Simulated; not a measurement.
# Energy ranking of Zr₂TiO₆ structures

All numbers below come from DFT PBE, scalar-relativistic, plane waves, PAW. All cells share a 420 eV cutoff and Γ-centred k meshes spaced at most about 0.3 Å⁻¹ (2π included). No spin polarisation.

The zero of energy is the elements' standard structures at the same level (O₂ as a molecule); no fitted shifts are applied.

All energies are static (0 K, no zero-point motion). The comparison covers the computed candidates alone. Kohn–Sham gaps at this level usually fall short of measured ones.

Invented guesses were relaxed alike, and ends that match in structure were merged. ΔE counts from the first row. Coordination counts O atoms around Ti and Zr (those within 1.25 times the shortest such distance or 1.15 times the sum of covalent radii; a plus sign parts nearer from farther groups). The ends were matched against large subsets of the Crystallography Open Database and the Materials Project, so a missing match doesn't prove that a structure is unreported.

```json
{"#": "1", "reached from": "a relaxed cell, shaken at random and relaxed again", "type and space group": "C2 (No. 5)", "atoms": "9", "Å³/atom": "10.7", "coordination": "Zr 8, Ti 6+2", "ΔE (meV/atom)": "0", "gap on mesh (eV)": "2.14", "in databases": "no match"}
{"#": "2", "reached from": "Zr and Ti ordered on fluorite sites", "type and space group": "P-3m1 (No. 164)", "atoms": "9", "Å³/atom": "10.6", "coordination": "Zr 8, Ti 8", "ΔE (meV/atom)": "10", "gap on mesh (eV)": "1.92", "in databases": "no match"}
{"#": "3", "reached from": "Zr and Ti ordered on fluorite sites", "type and space group": "I4/mmm (No. 139)", "atoms": "9", "Å³/atom": "10.6", "coordination": "Zr 8, Ti 8", "ΔE (meV/atom)": "27", "gap on mesh (eV)": "1.45", "in databases": "no match"}
```

The lowest: Space group C2 (No. 5), monoclinic, a = 6.178 Å, b = 3.644 Å, c = 8.574 Å, β = 90.6°. Around Zr lie 8 O at 2.16–2.25 Å, 2 Ti at 3.34–3.46 Å, 9 Zr at 3.59–3.66 Å and 1 Ti at 3.67 Å; Ti has 2 O at 1.92 Å, 4 O at 2.05–2.15 Å, 2 O at 2.50 Å, 4 Zr at 3.34–3.46 Å, 6 Ti at 3.59–3.64 Å and 2 Zr at 3.67 Å; O on its first site is surrounded by 1 Ti at 1.92 Å, 1 Ti at 2.15 Å, 1 Zr at 2.16 Å, 6 O at 2.42–2.56 Å and 1 Ti at 2.50 Å; O on its second site has 4 Zr at 2.19–2.25 Å and 6 O at 2.55–2.58 Å; O on its third site has 1 Ti at 2.05 Å, 3 Zr at 2.19–2.25 Å and 6 O at 2.47–2.58 Å. Its energy over the elements is −3.140 eV/atom. Whether it is stable depends on the other phases of the system, which aren't compared here. An observed structure of this formula, if there is one, may be missing.

```cif
data_structure
_symmetry_space_group_name_H-M 'P 1'
_symmetry_Int_Tables_number 1
_cell_length_a 3.5864
_cell_length_b 3.5864
_cell_length_c 8.5744
_cell_angle_alpha 90.559
_cell_angle_beta 90.559
_cell_angle_gamma 61.060
_cell_volume 96.51
loop_
_atom_site_label
_atom_site_type_symbol
_atom_site_fract_x
_atom_site_fract_y
_atom_site_fract_z
_atom_site_occupancy
Zr1 Zr 0.65732 0.67674 0.67459 1
Zr2 Zr 0.32326 0.34268 0.32541 1
Ti1 Ti 0.07702 0.92299 0.00000 1
O1 O 0.65141 0.69025 0.92634 1
O2 O 0.32767 0.33664 0.58785 1
O3 O 0.99557 0.00109 0.23703 1
O4 O 0.99891 0.00443 0.76297 1
O5 O 0.66336 0.67233 0.41215 1
O6 O 0.30975 0.34859 0.07366 1
```

The second: Space group P-3m1 (No. 164), trigonal, a = 3.578 Å, c = 8.595 Å. Zr has 8 O at 2.17–2.27 Å and 3 Ti at 3.47 Å; Ti has 2 O at 2.03 Å, 6 O at 2.15 Å and 6 Zr at 3.47 Å; O on its first site has 3 Ti at 2.15 Å, 1 Zr at 2.17 Å and 6 O at 2.40–2.51 Å; O on its second site is surrounded by 4 Zr at 2.20–2.27 Å and 6 O at 2.56 Å; 1 more site not described. Counting O atoms around Ti and Zr, the first has Zr 8, Ti 6+2 and the second has Zr 8, Ti 8. The first is the arrangement of the second in a distorted form. Shaken at random and relaxed again, row 2 falls into row 1, 10 meV/atom lower, so it is a saddle point or a shallow minimum. Cells without such a test can be saddle points. Some structure types and database cells were kept out of the candidates from the start, so a known form may be missing.
